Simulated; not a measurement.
## Calculated with an electronic-structure code: SnP$_{3}$, settings compared

The command:

```bash
dft run input.yaml --threads 1 --pin off --max-ram 2560MiB --backend cpu --events-out ev --progress --plain --runs-dir out
```

input.yaml:

```yaml
crystal:
  lattice:
    - [4.529242, 3.588337, 0.0]
    - [4.529242, -3.588337, 0.0]
    - [2.229742, 0.0, -5.140313]
  atoms:
    - { symbol: P, position: [0.0105, 0.0105, 0.6906] }
    - { symbol: P, position: [0.9895, 0.9895, 0.3094] }
    - { symbol: Sn, position: [0.3382, 0.3382, 0.8523] }
    - { symbol: Sn, position: [0.6618, 0.6618, 0.1477] }
    - { symbol: P, position: [0.3964, 0.8844, 0.6795] }
    - { symbol: P, position: [0.1156, 0.6036, 0.3205] }
    - { symbol: P, position: [0.6036, 0.1156, 0.3205] }
    - { symbol: P, position: [0.8844, 0.3964, 0.6795] }
  symmetry: { tolerance: 0.0003 }
kpoints:
  mp_grid: { grid: [4, 4, 4], shift: [0, 0, 0] }
magnetization:
  spin_polarized: false
scf:
  occupations: { method: fermi_dirac }
hamiltonian:
  pseudopotentials: { kind: paw }
  xc: pbe
basis:
  ecutwfc: 420
output:
  forces: true
  stress: true
  eigenvalues: true
```

Origin of the cell: a known structure type with other elements, at an estimated volume, so it need not be a known compound.

The smearing width isn't typed, so it takes its default of 0.1 eV.

Output of this run (shortened):

```
SCF iter   1: F=—  HF=-16581.700307 eV  Δρ=3.01e-3  dr2=1.75e-2
SCF iter   2: F=—  HF=-16581.696076 eV  Δρ=1.78e-3  dr2=8.13e-3
SCF iter   3: F=—  HF=-16581.694972 eV  Δρ=3.98e-4  dr2=3.28e-4
SCF iter   4: F=—  HF=-16581.694932 eV  Δρ=1.87e-4  dr2=8.23e-5
SCF iter   5: F=—  HF=-16581.694945 eV  Δρ=4.68e-5  dr2=6.54e-6
SCF iter   6: F=—  HF=-16581.694946 eV  Δρ=1.22e-5  dr2=3.59e-7
SCF iter   7: F=-16581.694946 eV  HF=-16581.694946 eV  Δρ=3.40e-6  dr2=2.69e-8
SCF 1 converged in 7 iterations: F = -16581.694946 eV  dr2 = 2.69e-8
SCF converged after 7 iterations
Free energy (F): -16581.694946 eV
Harris-Foulkes:  -16581.694946 eV  (|F-HF|=1.31e-8)
Internal energy: -16581.644740 eV  (E = F + TS)
E sigma→0 (E₀):  -16581.669843 eV
Entropy (-TS):   -0.050206 eV (-6.276 meV/atom)
Fermi energy:    8.789059 eV
--- Per-component energies (eV) ---
  E_band       = -160.370639
  E_kinetic    = 792.476404
  E_local      = -2395.422947  (includes V_loc(G=0)·N_el)
  E_nonlocal   = 137.091318
  E_hartree    = 1303.595205
  E_xc         = -1135.397481
  E_vxc        = -557.640496  (∫ρ·V_xc dr)
  E_paw        = -11681.507621  (= ΣΔE_a)
  E_vpaw       = -744.062585  (= ΣTr[D̂ρ^β])
  E_aug_tail   = 0.000018  (compensation charges beyond the density's cutoff)
  E_ewald      = -3602.479636
  E_smearing   = -0.050206  (= −TS)
  Σ components = -16581.694946   (vs F -16581.694946, Δ=0.00e0)
--- Forces (eV/Å), atoms counted from 1 ---
  atom   1  P     -0.410253     0.000000    -0.324155
  atom   2  P      0.410253    -0.000000     0.324155
  atom   3  Sn    -0.113047    -0.000000    -0.059039
  atom   4  Sn     0.113047     0.000000     0.059039
  atom   5  P      0.161956     0.304555    -0.524281
  atom   6  P     -0.161956     0.304555     0.524281
  atom   7  P     -0.161956    -0.304555     0.524281
  atom   8  P      0.161956    -0.304555    -0.524281
  max |Σ_I F_I| component: 1.11e-16 eV/Å
--- Stress (GPa, compression-positive) ---
       -0.219034       0.000000      -0.232118
        0.000000       2.146863      -0.000000
       -0.232118      -0.000000       2.811021
  P = ⅓ Tr σ = 1.5796 GPa (15.796 kbar)
```

The same input was run again with these changes:

1. `scf.occupations.method` fermi_dirac → gaussian; `scf.occupations.width` default → 0.025; `kpoints.mp_grid.grid` [4, 4, 4] → [1, 1, 1]; `magnetization` { spin_polarized: false } → { spin_polarized: true } (starts: small); typed moments: P1 0.2, P2 0.2, Sn3 0.2, Sn4 0.2, P5 0.2, P6 0.2, P7 0.2, P8 0.2
2. `basis.ecutwfc` 420 → "250 eV"
3. `basis.ecutrho_ratio` default → 8; `kpoints.mp_grid.grid` [4, 4, 4] → [3, 3, 3]
4. `kpoints.mp_grid` misspelt as mp_grids; `scf.max_iter` default → 60

```
 run            end  SCF iterations  P (GPa)  max force component (eV/Å)  moment (μB)  ΔE(σ→0) (meV/atom)
base      converged               7     1.58                       0.524            –                   0
   1      converged              13    -3.52                       2.428         0.00             -559.68
   2      converged               7     1.57                       0.494            –              250.27
   3      converged               7     1.58                       0.548            –               -1.91
   4  input refused               0        –                           –            –                   –
```

Energies are compared only where functional, datasets, charge and starting cell are the same.

Not properties of the system: run 1 (too coarse or loose: `kpoints.mp_grid.grid` = [1, 1, 1]), run 2 (too coarse or loose: `basis.ecutwfc` = "250 eV").

Caveats of the base run: the k mesh is coarse if the cell is a metal.

Run 1: a starting moment was lost.
Run 2: the cutoff lies below the datasets' advice.

The base run ran for 4.9 s of wall time on 1 CPU thread(s) of a shared host, from the program's own first density.
